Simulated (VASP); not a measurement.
Runs of VASP 6.6.1 on MoSe2. Symmetry: Fm-3m, No. 225, cubic system. The conventional cell has a = 6.225 Å, b = 6.225 Å, c = 6.225 Å, α = 90.00°, β = 90.00°, γ = 90.00°. Mo (site symmetry m-3m) has 8 Se at 2.70 Å as nearest neighbours. Around Se (site symmetry -43m) lie 4 Mo at 2.70 Å. The cell was built by a generator and needn't be a form met in nature.

```tsv
task	level	spin	cell	k mesh	cutoff (eV)	smearing	gap on the mesh (eV)	pressure (GPa)
relaxation of cell and atoms	PBE	off	relaxed	7 × 7 × 7	600	gaussian 0.05 eV	none	0.0
relaxation of the atoms	RPBE	off	atoms relaxed	7 × 7 × 7	520	gaussian 0.05 eV	none	0.5
single point	PBE	off	as given	7 × 7 × 7	520	fermi-dirac 0.05 eV	none	(a)
band structure	AM05+D4	SOC, no magnetisation	as given	5 × 5 × 5	520	fermi-dirac 0.05 eV	-	-7.9
```

Alike in all rows: potentials or basis VASP PAW PBE potentials, release 64 (Mo_sv, Se).

Fill in the values left out.

(a) -1.6.

Caveats: the PAW data sets were made with another functional, which shifts forces and pressure a little (some runs); the relaxation stopped at its first step, so nothing moved (some runs).

A k mesh can miss the band edges, and rows without SOC leave out spin-orbit coupling on Mo, Se.

A gap of «none» marks a metal or a gap under the smearing width.

Wall-clock times with 3 atoms in the input: RPBE relaxation, 20 s; PBE single point, 24 s; PBE cell relaxation, 46 s; AM05+D4 band structure with spin-orbit coupling, 8.4 min. They ran on one MPI rank of Intel Xeon Platinum 8488C (Sapphire Rapids). The times give a sense of scale, and aren't a controlled comparison. The hosts were shared, so the times are rough.
